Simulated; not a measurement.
# AgAu (P4/mmm): settings compared

The runs below take AgAu through single point, relaxation of cell and atoms, with r2SCAN0, r2SCANh, BLYP, PBE, PBEsol+D4.

All numbers are computed with an electronic-structure code; they aren't measurements. Logs are shortened: lines on timing, memory, paths and dates and some standing lists are left out, and cuts for length are marked.

## 1. Starting point

Symmetry: P4/mmm, No. 123, tetragonal system. Conventional cell: a = 3.057 Å, b = 3.057 Å, c = 4.295 Å, α = 90.00°, β = 90.00°, γ = 90.00°. Ag (site symmetry 4/mmm) is surrounded by 8 Au at 3.05 Å and 4 Ag at 3.06 Å. Au (site symmetry 4/mmm) has 8 Ag at 3.05 Å and 4 Au at 3.06 Å as nearest neighbours.

The cell was built by a generator and needn't be a form met in nature.

## 2. Single point, r2SCAN0

Contents of input.yaml:

```yaml
crystal:
  lattice:
    - [3.05738032, 0.0, 0.0]
    - [0.0, 3.05738032, 0.0]
    - [0.0, 0.0, 4.29529298]
  atoms:
    - { symbol: Ag, position: [0.0, 0.0, 0.0] }
    - { symbol: Au, position: [0.5, 0.5, 0.5] }
hamiltonian:
  xc: r2scan0
  pseudopotentials: { kind: paw }
kpoints:
  mp_grid: { grid: [5, 5, 3] }
scf:
  occupations: { method: fermi_dirac, width: 0.05 }
output:
  forces: true
  stress: true
  eigenvalues: true
  write_density: true
  write_potential: true
  elf: true
  volumetric_format: npy
```

Potentials or basis: built-in PAW.

Run with:

```sh
dft run input.yaml --threads 2 --pin off --max-ram 5632MiB --backend cpu --events-out ev --progress --plain --runs-dir out
```

The program printed:

```text
Warning: output.stress: scf.convergence.dr2_threshold = 1e-7 eV (the SCF's general default) is looser than the 2e-10 eV advised for a printed stress (1e-10 eV for each atom of the cell: 2). What an SCF threshold leaves in a stress goes as its square root, and in the free energy as the threshold itself, and one threshold admits the most on a small cell: of the crystals measured, under no hybrid functional and no lock of the moments, on runs that ended without the residual-converged pass, on stresses that held no estimate of that error, the worst erred by over 100 MPa in a component at 1e-7 eV an atom and by under 5 at 1e-10. Set scf.convergence.dr2_threshold to 2e-10 eV or tighter. The threshold is an SCF's pass mark: one that does not reach it within its budget of iterations ends unconverged, or closes short of it on a stop that the run arms, and scf.convergence.dr2_threshold's page says what that costs each kind of run
Warning: output.stress: scf.exx.energy_threshold = 1e-6 eV is looser than the 2e-8 eV advised for a stress under a hybrid functional (1e-8 eV for each atom of the cell: 2). Every SCF of the exchange loop can meet its threshold on dr2 while the loop round them stops early: no threshold on dr2 bounds what that leaves in the stress. Set scf.exx.energy_threshold to 2e-8 eV or tighter. The threshold is the loop's pass mark: a loop that does not reach it within its budget of cycles ends unconverged, and scf.exx.energy_threshold's page has the law
Warning: RAYON_NUM_THREADS=2 ignored (pool sized by the plan → 2); use --threads N
Engine: dft, x86_64-unknown-linux-gnu
Pseudopotentials: kind: paw
Pseudopotential: Ag, paw, valence charge 19, recommended cutoff 500 eV (meta_gga), Ag.paw
Pseudopotential: Au, paw, valence charge 19, recommended cutoff 500 eV (meta_gga), Au.paw
Functional definition: r2SCAN0
  parameter a = 0.25
  parameter k0 = 0.174
  parameter k1 = 0.065
  parameter a1 = 4.9479
  exchange = (1 - a)*r2scan_x(k0 = k0, k1 = k1, a1 = a1) + a*exact_x
  correlation = r2scan_c
Crystal: 2 atoms, lattice volume = 40.151 Å³
Basis set: ecut = 500 eV, 1039 PW (Γ), exchange–correlation on 96×96×128 points (64 copies of the dense FFT grid, shifted against one another)
Bands: 23, of which v1, the nominal top of the filled ones, is band 19 counted from 1 (18 counted from 0)
Symmetry: 16 space group operations
Space group: P4/mmm (ITA 123), of the structure as read, at distance tolerance 3.4e-5 Å
k-points: 12 of 75
Non-local potential: Ag, projectors of the file, l = 0: 3, l = 1: 2, l = 2: 2, l = 3: 1
Non-local potential: Au, projectors of the file, l = 0: 3, l = 1: 2, l = 2: 2, l = 3: 1
PAW form: soft (Blöchl's): semilocal exchange-correlation on the pseudo side does not see the compensation charge
PAW frozen core: Ag, regenerated for the run's functional, and the local potential with it (the file was generated under x = pbe(κ = 0.804, μ = 0.2195149727645171), c = pbe(β = 0.06672455060314922))
PAW frozen core: Au, regenerated for the run's functional, and the local potential with it (the file was generated under x = pbe(κ = 0.804, μ = 0.2195149727645171), c = pbe(β = 0.06672455060314922))
PAW one-centre angular grid: Ag, 590 points (default); XC on 160 Gauss nodes
PAW one-centre angular grid: Au, 590 points (default); XC on 160 Gauss nodes
Initial density: superposition of atomic densities (neutral atoms: chi_scale 0, normalization atom), corrected by the library's trained network
[... 38 lines left out ...]
SCF iter   4: F=—  HF=-20763.879771 eV  |F-HF|=—  |Δ(HF+E_count)|=   6.41e-8  Δρ=6.20e-6  dr2=1.48e-7  dr2_τ=3.41e-9  ethr=1.62e-10  ⟨swp⟩=3.1  Hψ=702  notcnv=0
SCF iter   5: F=—  HF=-20763.879771 eV  |F-HF|=—  |Δ(HF+E_count)|=   1.86e-9  Δρ=1.61e-6  dr2=1.46e-7  dr2_τ=1.79e-10  ethr=1.10e-11  ⟨swp⟩=3.0  Hψ=669  notcnv=0
SCF iter   6: F=—  HF=-20763.879771 eV  |F-HF|=—  |Δ(HF+E_count)|=   8.33e-7  Δρ=9.36e-6  dr2=2.62e-8  dr2_τ=1.67e-9  ethr=1.78e-12 (applied; sched 1.69e-12)  ⟨swp⟩=4.6  Hψ=934  notcnv=0
SCF iter   7: F=-20763.879771 eV  HF=-20763.879771 eV  |F-HF|=0.00e0  |Δ(HF+E_count)|=   2.23e-9  Δρ=4.33e-7  dr2=2.32e-9  dr2_τ=7.04e-12  ethr=1.69e-12  ⟨swp⟩=4.0  Hψ=859  notcnv=0
SCF 3 converged in 7 iterations: F = -20763.879771 eV  dr2 = 2.32e-9
  Residual-converged pass: ⟨swp⟩=1.6  Hψ=287  notcnv=0  max |occ|·‖R‖ = 2.4e-6 eV (tolerance 2.4e-6 eV)  dr2=2.32e-9  dr2_τ=7.03e-12  dr2_onsite=9.32e-12  max |Δocc| = 3.5e-22
hybrid outer 2: dexx = +3.498e-7 eV, tail = 1.69e-8 eV, Δε = 1.55e-3 eV (about 4.47e-5 eV left of the loop's levels)
hybrid SCF converged: 2 outer / 16 inner (+9 warm-up), last move |dexx| = 3.50e-7 eV, tail = 1.69e-8 eV
Stability not checked: this state was not tested for a lower state beside it, because the functional holds exact exchange (a hybrid, or Hartree-Fock), whose exchange loop this test does not read (fock_operator; see scf.lower_state_search)
Free energy (F): -20763.879771 eV
Frozen-core exchange: fock
Harris-Foulkes:  -20763.879771 eV  (|F-HF|=0.00e0)
Internal energy: -20763.876072 eV  (E = F + TS)
E sigma→0 (E₀):  -20763.877922 eV
Entropy (-TS):   -0.003699 eV (-1.850 meV/atom)
Fermi energy:    14.522237 eV
--- Per-component energies (eV) ---
  E_band       = -698.294975
  E_kinetic    = 1132.653080
  E_local      = -4411.557476  (includes V_loc(G=0)·N_el)
  E_nonlocal   = 160.004153
  E_hartree    = 1928.250056
  E_xc         = -305.269175
  E_vxc        = -431.747622  (∫ρ·V_xc dr)
  E_exx        = -166.600816  (= α·E_x^exact, valence–valence)
  E_paw        = -13574.106835  (= ΣΔE_a)
  E_vpaw       = -698.705791  (= ΣTr[D̂ρ^β])
  E_aug_tail   = 0.000832  (compensation charges beyond the density's cutoff)
  E_vtau       = 27.758758  (kinetic-family band-sum trace: ∫τ·v_τ [+ j·A + Jᵃ·Aᵃ] dr)
  E_ewald      = -5524.306381
  E_core_change = -2.943509  (= ΣΔE_core)
  E_smearing   = -0.003699  (= −TS)
  E_closure    = -0.000000  (closes the sum)
  Σ components = -20763.879771   (vs F -20763.879771, Δ=0.00e0)
--- Forces (eV/Å), atoms counted from 1 ---
  atom   1  Ag    -0.00000000     0.00000000     0.00000000
  atom   2  Au     0.00000000     0.00000000     0.00000000
  max |Σ_I F_I| component: 1.01e-28 eV/Å
--- Stress (GPa, compression-positive) ---
      -12.166238       0.000000       0.000000
        0.000000     -12.166238       0.000000
        0.000000       0.000000     -10.635022
  P = ⅓ Tr σ = -11.6558 GPa (-116.558 kbar)
--- Band table (eV; the first three rows and the last of 12) ---
  k-point 0: bands = ["-96.5245", "-83.7600", "-46.3120", "-46.2418", "-46.2418", "-45.3120", "-45.3120", "-45.3101", "6.1241", "7.5678", "7.6384", "9.0058", "9.0058", "9.1114", "9.8002", "10.0820", "11.1585", "11.2896", "11.2896", "17.3912", "21.6402", "26.1863", "26.1863"]
  k-point 1: bands = ["-96.5245", "-83.7600", "-46.3085", "-46.2411", "-46.2411", "-45.3126", "-45.3123", "-45.3123", "7.1469", "7.9593", "8.0412", "8.7289", "9.3634", "9.3634", "9.8199", "9.8907", "10.6933", "10.6933", "11.0502", "12.3335", "27.6885", "28.0893", "28.0893"]
  k-point 2: bands = ["-96.5238", "-83.7590", "-46.3094", "-46.2675", "-46.2400", "-45.3303", "-45.3112", "-45.3101", "6.9517", "7.8316", "8.1406", "8.8388", "9.1890", "9.3534", "9.6335", "10.2150", "10.3427", "10.7782", "11.1176", "19.2592", "21.1722", "23.0248", "27.5362"]
  k-point 11: bands = ["-96.5211", "-83.7548", "-46.3055", "-46.3054", "-46.3008", "-45.3565", "-45.3563", "-45.3074", "7.9976", "8.2540", "8.2700", "8.5200", "9.5145", "9.6510", "10.0231", "10.4338", "10.6974", "11.5058", "16.6099", "20.1752", "20.4679", "22.3428", "23.7314"]
```

It took 27 s on 2 threads of Intel Xeon at 2.70GHz, shared host; peak memory 0.99 GiB.

Results:

```
Free energy            : -20763.8798 eV
Pressure               : -11.7 GPa
Band gap on the k mesh : none (metal or under the smearing width)
```

Levels at points of the mesh, in eV from the Fermi level:
| k point | band 15 | band 16 | band 17 | band 18 | band 19 | band 20 | band 21 | band 22 | band 23 |
| --- | --- | --- | --- | --- | --- | --- | --- | --- | --- |
| (0.00, 0.00, 0.00) | -4.72 | -4.44 | -3.36 | -3.23 | -3.23 | 2.87 | 7.12 | 11.66 | 11.66 |

Caveat: the k mesh is coarse (spacing up to 0.49 Å⁻¹), so the values aren't converged, least of all with exact exchange; the PAW data sets come from PBE, with cores solved anew for the run's functional, which leaves a small shift of forces and pressure; the thresholds are loose for stress. The run has no spin-orbit coupling, so splittings on Au are missing.

## 3. Single point, r2SCANh

input.yaml: that of step 2 with these lines changed.

```diff
@@ -9,3 +9,3 @@
 hamiltonian:
-  xc: r2scan0
+  xc: r2scanh
   pseudopotentials: { kind: paw }
@@ -19,5 +19 @@
   eigenvalues: true
-  write_density: true
-  write_potential: true
-  elf: true
-  volumetric_format: npy
```

Potentials or basis: built-in PAW.

Run with:

```sh
dft run input.yaml --threads 2 --pin off --max-ram 5632MiB --backend cpu --events-out ev --progress --plain --runs-dir out
```

Run time: 24 s. Hardware: 2 threads of Intel Xeon at 2.70GHz, shared host; peak memory 0.99 GiB.

Results (log left out):

```
Free energy            : -20766.0001 eV
Pressure               : -11.9 GPa
Band gap on the k mesh : none (metal or under the smearing width)
```

Stress tensor (GPa, compression positive):
```
-12.39   0.00   0.00
  0.00 -12.39   0.00
  0.00   0.00 -11.00
```

Levels at points of the mesh, in eV from the Fermi level:
```
           k point  band 17  band 18  band 19  band 20  band 21  band 22
(0.00, 0.00, 0.00)    -2.51    -2.40    -2.40     2.58     6.50    11.02
```

Caveat: the k mesh is coarse (spacing up to 0.49 Å⁻¹), so the values aren't converged, least of all with exact exchange; the PAW data sets come from PBE, with cores solved anew for the run's functional, which leaves a small shift of forces and pressure; the thresholds are loose for stress.

## 4. Relaxation of cell and atoms, BLYP

input.yaml: that of step 3 with these lines changed.

```diff
@@ -9,6 +9,6 @@
 hamiltonian:
-  xc: r2scanh
+  xc: blyp
   pseudopotentials: { kind: paw }
 kpoints:
-  mp_grid: { grid: [5, 5, 3] }
+  mp_grid: { grid: [9, 9, 6] }
 scf:
@@ -19 +19,9 @@
   eigenvalues: true
+  write_density: true
+  write_potential: true
+  elf: true
+  volumetric_format: npy
+relax:
+  f_tol: 0.01
+  max_steps: 40
+  cell: { stress_tol: 0.05 }
```

Run with:

```sh
dft run input.yaml --threads 2 --pin off --max-ram 5632MiB --backend cpu --events-out ev --progress --plain --runs-dir out
```

It took 14 s on 2 threads of Intel Xeon at 2.70GHz, shared host; peak memory 0.4 GiB.

Results (log left out):

```
Free energy                            : -20781.9039 eV
Relaxed volume                         : 19.30 Å³/atom
Relaxed cell                           : a = 2.984 Å, b = 2.984 Å, c = 4.336 Å, α = 90.00°, β = 90.00°, γ = 90.00°
Space group after relaxing (to 0.05 Å) : P4/mmm (No. 123)
Energy gained by relaxing              : 9.1 meV/atom
Ionic steps                            : 7
Pressure after relaxing                : 0.0 GPa
Band gap on the k mesh                 : none (metal or under the smearing width)
```

Step by step:
| step | energy change (eV) | largest force (eV/Å) | volume (Å³) |
| --- | --- | --- | --- |
| 1 | 0.0000 | 0.0000 | 40.15 |
| 2 | -0.0113 | 0.0000 | 37.68 |
| 3 | -0.0177 | 0.0000 | 38.65 |
| 4 | -0.0185 | 0.0000 | 38.62 |
| 5 | -0.0188 | 0.0000 | 38.58 |
| 6 | -0.0188 | 0.0000 | 38.59 |
| 7 | -0.0182 | 0.0000 | 38.59 |

Final structure:
```
CELL_PARAMETERS angstrom
2.98359 0.00000 0.00000
0.00000 2.98359 0.00000
0.00000 0.00000 4.33552
ATOMIC_POSITIONS crystal
Ag 0.00000 0.00000 0.00000
Au 0.50000 0.50000 0.50000
```

Levels at points of the mesh, in eV from the Fermi level:
```tsv
k point	band 17	band 18	band 19	band 20	band 21	band 22
(0.00, 0.00, 0.00)	-2.32	-2.25	-2.25	1.35	4.96	10.12
(0.00, 0.00, -0.50)	-3.30	-3.11	-3.11	-2.45	13.49	13.49
```

Caveat: the plane-wave basis is chosen anew once the cell has moved, so the energies of steps on either side of that aren't comparable; the PAW data sets come from PBE, with cores solved anew for the run's functional, which leaves a small shift of forces and pressure.

## 5. Single point, PBE

Contents of input.yaml:

```yaml
crystal:
  lattice:
    - [3.05738032, 0.0, 0.0]
    - [0.0, 3.05738032, 0.0]
    - [0.0, 0.0, 4.29529298]
  atoms:
    - { symbol: Ag, position: [0.0, 0.0, 0.0] }
    - { symbol: Au, position: [0.5, 0.5, 0.5] }
hamiltonian:
  xc: pbe
  pseudopotentials: { kind: paw }
kpoints:
  mp_grid: { grid: [9, 9, 6] }
scf:
  occupations: { method: gaussian, width: 0.012 }
output:
  forces: true
  stress: true
  eigenvalues: true
```

Potentials or basis: built-in PAW.

Run with:

```sh
dft run input.yaml --threads 2 --pin off --max-ram 5632MiB --backend cpu --events-out ev --progress --plain --runs-dir out
```

The program printed:

```text
Warning: RAYON_NUM_THREADS=2 ignored (pool sized by the plan → 2); use --threads N
[... 2 set-up lines as earlier in the session ...]
Pseudopotential: Ag, paw, valence charge 19, recommended cutoff 420 eV (normal), Ag.paw
Pseudopotential: Au, paw, valence charge 19, recommended cutoff 420 eV (normal), Au.paw
Functional definition: PBE
  parameter kappa = 0.804
  parameter beta = 0.06672455060314922
  exchange = pbe_x(kappa = kappa, mu = beta*pi^2/3)
  correlation = pbe_c(beta = beta)
Crystal: 2 atoms, lattice volume = 40.151 Å³
Basis set: ecut = 420 eV, 783 PW (Γ), exchange–correlation on 48×48×60 points (8 copies of the dense FFT grid, shifted against one another)
Bands: 23, of which v1, the nominal top of the filled ones, is band 19 counted from 1 (18 counted from 0)
[... 2 set-up lines as earlier in the session ...]
k-points: 60 of 486
[... 3 set-up lines as earlier in the session ...]
PAW one-centre angular grid: Ag, 590 points (default); XC on 64 Gauss nodes
PAW one-centre angular grid: Au, 590 points (default); XC on 64 Gauss nodes
[... 1 set-up line as earlier in the session ...]
Initial wavefunctions: pseudopotential atomic-orbital guess
Functional: x = pbe(κ = 0.804, μ = 0.2195149727645171), c = pbe(β = 0.06672455060314922)
SCF iter   1: F=—  HF=-20739.855544 eV  |F-HF|=—  |Δ(HF+E_count)|=         —  Δρ=1.61e-3  dr2=8.50e-4  ethr=1.77e-3  ⟨swp⟩=5.0  Hψ=5374  notcnv=0
preconditioner: auto → none  [insulator: Δε(μ)=0.035 eV  Ē_g=9.813 eV  σ=0.012 eV  W_gap=0.50  n_scr=14 (ndim 8)  ℏωp=27.5 eV  f_vac=0.000  D(μ)=4.06/eV (n_scr^D=48)  ε∞_Penn≈8.8]
SCF iter   2: F=—  HF=-20739.856312 eV  |F-HF|=—  |Δ(HF+E_count)|=   7.68e-4  Δρ=6.40e-4  dr2=6.80e-5  ethr=2.24e-6  ⟨swp⟩=2.0  Hψ=2762  notcnv=0  defer=8
SCF iter   3: F=—  HF=-20739.856365 eV  |F-HF|=—  |Δ(HF+E_count)|=   5.27e-5  Δρ=1.91e-4  dr2=6.05e-6  ethr=1.79e-7  ⟨swp⟩=2.0  Hψ=1995  notcnv=0  defer=8
SCF iter   4: F=—  HF=-20739.856372 eV  |F-HF|=—  |Δ(HF+E_count)|=   7.42e-6  Δρ=3.72e-5  dr2=1.66e-7  ethr=1.59e-8  ⟨swp⟩=2.0  Hψ=2037  notcnv=0  defer=8
iter 5 did not close the SCF: its close was put off for the readings that it lacked (scf_convergence_deferred on its scf_iter line)
SCF iter   5: F=-20739.856373 eV  HF=-20739.856373 eV  |F-HF|=1.99e-9  |Δ(HF+E_count)|=   4.36e-7  Δρ=6.69e-6  dr2=1.18e-8  ethr=4.36e-10  ⟨swp⟩=2.0  Hψ=2038  notcnv=0  defer=8
SCF iter   6: F=-20739.856373 eV  HF=-20739.856373 eV  |F-HF|=5.09e-11  |Δ(HF+E_count)|=   7.69e-9  Δρ=1.54e-6  dr2=4.22e-10  ethr=3.11e-11  ⟨swp⟩=2.4  Hψ=4308  notcnv=0
SCF 1 converged in 6 iterations: F = -20739.856373 eV  dr2 = 4.22e-10
SCF converged after 6 iterations
Free energy (F): -20739.856373 eV
Harris-Foulkes:  -20739.856373 eV  (|F-HF|=5.09e-11)
Internal energy: -20739.856074 eV  (E = F + TS)
E sigma→0 (E₀):  -20739.856223 eV
Entropy (-TS):   -0.000299 eV (-0.149 meV/atom)
Fermi energy:    15.200867 eV
--- Per-component energies (eV) ---
  E_band       = -564.455099
  E_kinetic    = 1128.409977
  E_local      = -4391.466730  (includes V_loc(G=0)·N_el)
  E_nonlocal   = 155.158571
  E_hartree    = 1912.333445
  E_xc         = -410.590279
  E_vxc        = -506.935997  (∫ρ·V_xc dr)
  E_paw        = -13609.396393  (= ΣΔE_a)
  E_vpaw       = -774.289075  (= ΣTr[D̂ρ^β])
  E_aug_tail   = 0.001715  (compensation charges beyond the density's cutoff)
  E_ewald      = -5524.306381
  E_smearing   = -0.000299  (= −TS)
  E_closure    = 0.000000  (closes the sum)
  Σ components = -20739.856373   (vs F -20739.856373, Δ=0.00e0)
--- Forces (eV/Å), atoms counted from 1 ---
  atom   1  Ag    -0.00000000     0.00000000     0.00000000
  atom   2  Au     0.00000000    -0.00000000     0.00000000
  max |Σ_I F_I| component: 8.66e-29 eV/Å
--- Stress (GPa, compression-positive) ---
      -10.010503       0.000000       0.000000
        0.000000     -10.010503       0.000000
        0.000000       0.000000      -8.617428
  P = ⅓ Tr σ = -9.5461 GPa (-95.461 kbar)
--- Band table (eV; the first three rows and the last of 60) ---
  k-point 0: bands = ["-89.7513", "-76.2729", "-41.1956", "-41.1637", "-41.1637", "-39.7426", "-39.7426", "-39.7391", "7.6723", "9.6798", "9.7972", "11.1040", "11.1040", "11.1485", "11.9147", "12.0901", "12.9617", "13.0696", "13.0696", "16.8809", "20.5259", "24.8257", "24.8257"]
  k-point 1: bands = ["-89.7513", "-76.2729", "-41.1954", "-41.1636", "-41.1636", "-39.7427", "-39.7427", "-39.7396", "7.9262", "9.7774", "9.8783", "11.0470", "11.1944", "11.1944", "11.9443", "11.9916", "12.9035", "12.9035", "12.9267", "15.2706", "22.5974", "25.3028", "25.3028"]
  k-point 2: bands = ["-89.7513", "-76.2729", "-41.1949", "-41.1635", "-41.1635", "-39.7428", "-39.7428", "-39.7406", "8.6042", "10.0016", "10.1059", "10.7791", "11.4440", "11.4440", "11.7791", "12.0108", "12.5095", "12.5095", "12.8496", "13.1482", "26.1443", "26.6143", "26.6143"]
  k-point 59: bands = ["-89.7483", "-76.2682", "-41.2137", "-41.2136", "-41.1858", "-39.7811", "-39.7810", "-39.7341", "10.3937", "10.4448", "10.7829", "10.8193", "10.9606", "10.9903", "11.8356", "12.3339", "12.4798", "13.3947", "18.1504", "19.6523", "20.6215", "20.9327", "21.3950"]
```

Run time: 1.8 s. Hardware: 2 threads of Intel Xeon at 2.70GHz, shared host; peak memory 0.38 GiB.

Results:

- Free energy: -20739.8564 eV
- Pressure: -9.5 GPa
- Band gap on the k mesh: none (metal or under the smearing width)

Stress tensor (GPa, compression positive):
```
-10.01   0.00   0.00
  0.00 -10.01   0.00
  0.00   0.00  -8.62
```

The run has no spin-orbit coupling, so splittings on Au are missing.

(Part 1 of 2 ends here.)
